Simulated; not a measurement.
The calculation used an electronic-structure code, DFT PBE, scalar-relativistic, plane waves, PAW. Settings: cutoff 420 eV, Γ-centred meshes spaced at most about 0.3 Å⁻¹, and about 0.25 Å⁻¹ or finer for metals (2π included), Gaussian smearing. No spin polarisation.

All energies are static (0 K, no zero-point motion).

Task: Order these relaxed structures of GaSb3 by energy, lowest first, with the energy over the lowest of them.
A.

```xyz
4
Lattice="-3.0201 3.0201 3.0201 3.0201 -3.0201 3.0201 3.0201 3.0201 -3.0201" Properties=species:S:1:pos:R:3 pbc="T T T"
Ga    0.0000    0.0000    0.0000
Sb    0.0000    3.0201    0.0000
Sb    3.0201    0.0000    0.0000
Sb    0.0000    0.0000    3.0201
```

B.

```xyz
4
Lattice="3.0319 0.0000 0.0000 0.0000 3.1951 0.0000 0.0000 0.0000 11.2102" Properties=species:S:1:pos:R:3 pbc="T T T"
Ga    0.0000    0.0000    0.0000
Sb    0.0000    1.5975    2.6447
Sb    0.0000    0.0000    5.6051
Sb    0.0000    1.5975    8.5655
```

C.

```xyz
4
Lattice="0.0000 3.7177 3.7177 3.7177 0.0000 3.7177 3.7177 3.7177 0.0000" Properties=species:S:1:pos:R:3 pbc="T T T"
Ga    0.0000    0.0000    0.0000
Sb    1.8589    1.8589    1.8589
Sb    5.5766    5.5766    5.5766
Sb    3.7177    3.7177    3.7177
```

Result: A (0 meV/atom), B (80 meV/atom), C (132 meV/atom). Forms: A Im-3m; B Pmmm; C BiF3 (D0_3) type, Fm-3m. Counting Sb atoms around Ga (those within 1.25 times the shortest such distance or 1.15 times the sum of covalent radii, 1.27 where that leaves under three; a plus sign parts nearer from farther groups; the shortest distance is added where it exceeds 1.18 times the sum of covalent radii): A has Ga 6; B has Ga 4 from 3.1 Å; C has Ga 8+6 from 3.2 Å. A holds Sb–Sb bonds in all directions (shortest 3.02 Å); B holds Sb–Sb nets (shortest 3.03 Å) (bonds between like non-metal atoms; other contacts aren't counted). Origin: A, invented, then shaken at random and relaxed again; B, invented; C, reached from a Materials Project cell. The lowest form computed isn't among them: it has space group P3m1 (No. 156), 31.0 Å³/atom and lies 89 meV/atom below the best shown. Even the lowest of the cells shown lies +0.07 eV/atom against the elements.

These runs have no spin–orbit coupling, which can matter for Sb. Cells relaxed within their symmetry can be saddle points. Some candidate types were left out of the draw beforehand, so a known form may be missing.
